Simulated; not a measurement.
## What a trial cell of Be2Fe relaxes into

Computed with DFT PBE, scalar-relativistic, plane waves, PAW. Cutoff 420 eV, Γ-centred k mesh, Gaussian smearing, collinear spin, first started from parallel moments.

Be2Fe was placed on the sites of a reported YCd2 cell (P-3m1, No. 164), with Fe in place of Y, Be in place of Cd, at a guessed volume.

```
Be Fe
1.0
     3.47955    0.00000    0.00000
    -1.73978    3.01338    0.00000
     0.00000    0.00000    2.49527
Be Fe
2 1
Direct
  0.33333 0.66667 0.47830
  0.66667 0.33333 0.52170
  0.00000 0.00000 0.00000
```

Steps on the 18×18×18 mesh (3 atoms). 5 of 6 steps are shown, and the free energy counts from the last. Trial steps that were taken back and renewals of the plane-wave basis can be among the rows.

| step | ΔF (meV/atom) | V (Å³/atom) | P (GPa) | largest force component (eV/Å) |
| --- | --- | --- | --- | --- |
| 1 | 22.6 | 8.72 | -0.94 | 0.071 |
| 2 | 3.6 | 8.65 | 0.24 | 0.070 |
| 3 | 0.9 | 8.64 | 0.70 | 0.055 |
| 4 | 0.0 | 8.67 | 0.11 | 0.004 |
| 6 | 0.0 | 8.67 | 0.00 | 0.000 |

A final relaxation ran on a 18×18×18 mesh. The relaxed crystal, P6/mmm (No. 191):

```
Be Fe
1.0
     3.54788    0.00000    0.00000
    -1.77394    3.07255    0.00000
     0.00000    0.00000    2.38722
Be Fe
2 1
Cartesian
  0.0000 2.0484 1.1936
  1.7739 1.0242 1.1936
  0.0000 0.0000 0.0000
```

| Property | Result |
| --- | --- |
| Volume per atom | 8.67 Å³ |
| Density | 4.71 g/cm³ |
| Energy over the elements | -0.17 eV/atom |
| Gap on the 18×18×18 mesh | 0 eV (a metal) |
| Net moment per atom | 0.37 μB |
| Largest site moment | 1.23 μB |

Energies over the elements count from the elements' standard structures at the same level, with no empirical corrections.

The final run used a 18×18×18 mesh on its 3-atom cell and 0.10 eV smearing. For metals, differences of a few meV/atom aren't resolved.

A structure relaxed within its symmetry needn't be a true minimum.

Cost: 2 runs of about 2.9 core-minutes in all, on Intel Xeon Platinum 8559C (Emerald Rapids) (shared hosts).